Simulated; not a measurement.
# Kick test of a cell of SrMgCl4

It was reached by relaxing an invented guess, and it needn't be the stable form of this composition.

The calculation used DFT PBE, scalar-relativistic, plane waves, PAW. Settings: cutoff 420 eV, Γ-centred mesh 6×6×4 on the computed 6-atom cell, Gaussian smearing of 0.02 eV; no spin polarisation.

The cell below (6 atoms, space group P2 (No. 3)) is relaxed within its symmetry.

```
Sr Mg Cl
1.0
     5.08380    0.00000    0.00000
     0.00000    5.06345    0.00000
    -1.89289    0.00000    6.58075
Sr Mg Cl
1 1 4
Direct
  0.50000 0.53170 0.50000
  0.00000 0.84408 0.00000
  0.38676 0.02510 0.23597
  0.10029 0.53663 0.76448
  0.61324 0.02510 0.76403
  0.89971 0.53663 0.23551
```

For the test a repeat of it with 12 atoms (edges 5.06, 6.85, 10.17 Å) was strained at random (σ = 1.5 % a component), the atoms were moved at random (σ = 0.05 Å), and all was relaxed again on a coarse 4×2×2 mesh (in the run’s order of axes) with 0.10 eV smearing, with no symmetry imposed.

Problem. What happens?

Solution. It returns, within 1 meV/atom of the unmoved cell on that mesh and with the same symmetry when read at 0.1 Å (P1 at 0.01 Å, so small strains and shifts remain). So it is stable against the distortions that fit this cell and that this random move excites. Modes that don't fit the cell aren't tested.

Wall times, where recorded: PBE single point (12 atoms), 4.8 s; PBE cell relaxation (2 runs, 6 to 12 atoms), 13 to 33 s each. They ran on 4 threads of Intel Xeon Platinum 8488C (Sapphire Rapids). Launch command: `dft run input.yaml --threads 4 --pin off --max-ram 8192MiB --backend cpu --events-out ev --progress --plain --runs-dir out`. Each time covers all that its run computed. The hosts were shared, and the program was a development build.
